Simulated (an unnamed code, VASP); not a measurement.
This is a calculation of CuO for the unnamed code.

input.yaml

```yaml
crystal:
  lattice:
    - [3.2172831276, 0.0, 0.0]
    - [0.0, 3.2172831276, 0.0]
    - [0.0, 0.0, 4.7107169375]
  atoms:
    - { symbol: Cu, position: [0.0, 0.0, 0.0] }
    - { symbol: Cu, position: [0.5, 0.5, 0.0] }
    - { symbol: O, position: [0.5, 0.0, 0.267] }
    - { symbol: O, position: [0.0, 0.5, 0.733] }
hamiltonian:
  xc: pbe
  pseudopotentials: { kind: paw }
kpoints:
  mp_grid: { grid: [8, 8, 6] }
scf:
  occupations: { method: fermi_dirac, width: 0.05 }
output:
  forces: true
  stress: true
  eigenvalues: true
```

Potentials or basis: unnamed-code PAW.

Run with:

```bash
$ dft run input.yaml --threads 2 --pin off --max-ram 5120MiB --backend cpu --events-out ev --progress --plain --runs-dir out
```

**Question.** Translate it to VASP 6.6.1. Potentials there: VASP PAW PBE potentials, release 64 (Cu, O).

**Answer.** As run (the cutoff follows the program's own potentials):

Contents of INCAR:

```
ALGO = Normal
EDIFF = 1E-6
ENCUT = 520
GGA = PE
ISIF = 2
ISMEAR = -1
LASPH = True
LCHARG = False
LREAL = False
LWAVE = False
NBANDS = 25
NELM = 100
PREC = Accurate
SIGMA = 0.05
```

KPOINTS

```
k-points
0
Gamma
  8 8 6
```

Contents of POSCAR:

```
CuO
1.0
    3.2172831276      0.0000000000      0.0000000000
    0.0000000000      3.2172831276      0.0000000000
    0.0000000000      0.0000000000      4.7107169375
Cu O
2 2
Direct
    0.0000000000      0.0000000000      0.0000000000
    0.5000000000      0.5000000000      0.0000000000
    0.5000000000      0.0000000000      0.2670000000
    0.0000000000      0.5000000000      0.7330000000
```

Potentials or basis: VASP PAW PBE potentials, release 64 (Cu, O).

The run is started by

```sh
$ cat potpaw_PBE.64/Cu/POTCAR potpaw_PBE.64/O/POTCAR > POTCAR
$ mpirun -np 1 vasp_std > vasp.out
```

Both were run:

|  | VASP | unnamed code | unnamed code less VASP |
| --- | --- | --- | --- |
| gap on the k mesh at the Fermi level (eV) | none | none | - |
| pressure (GPa) | 10.8 | 10.2 | -0.60 |
| largest component of the traceless stress (GPa) | 22.25 | 22.10 | -0.146 |
| rms of the force components (eV/Å) | 0.517 | 0.547 | +0.0305 |

Atom by atom the forces differ by 0.031 eV/Å (rms over components). A gap of «none» marks a metal or a gap that the smearing closes. The two sets of potentials don't hold the same shells in valence.

Caveats: the run has no spin polarisation; semilocal functionals often make such compounds metallic where correlation or magnetic order opens a gap, which also shifts bond lengths; forces of over 1 eV/Å show positions far from the minimum, so gaps and moduli don't describe the material at rest; the pressure holds a Pulay correction of +0.6 GPa for the finite cutoff (unnamed code).

Run times:

- unnamed code: 5 s of wall time on 2 threads of an AMD EPYC (Zen 3), started by `dft run input.yaml --threads 2 --pin off --max-ram 5632MiB --backend cpu --events-out ev --progress --plain --runs-dir out`.

Each time is that of a single run on a shared host, so it is rough. A time includes anything else that the run computed. The unnamed code was a development build. These times show the scale of the cost.
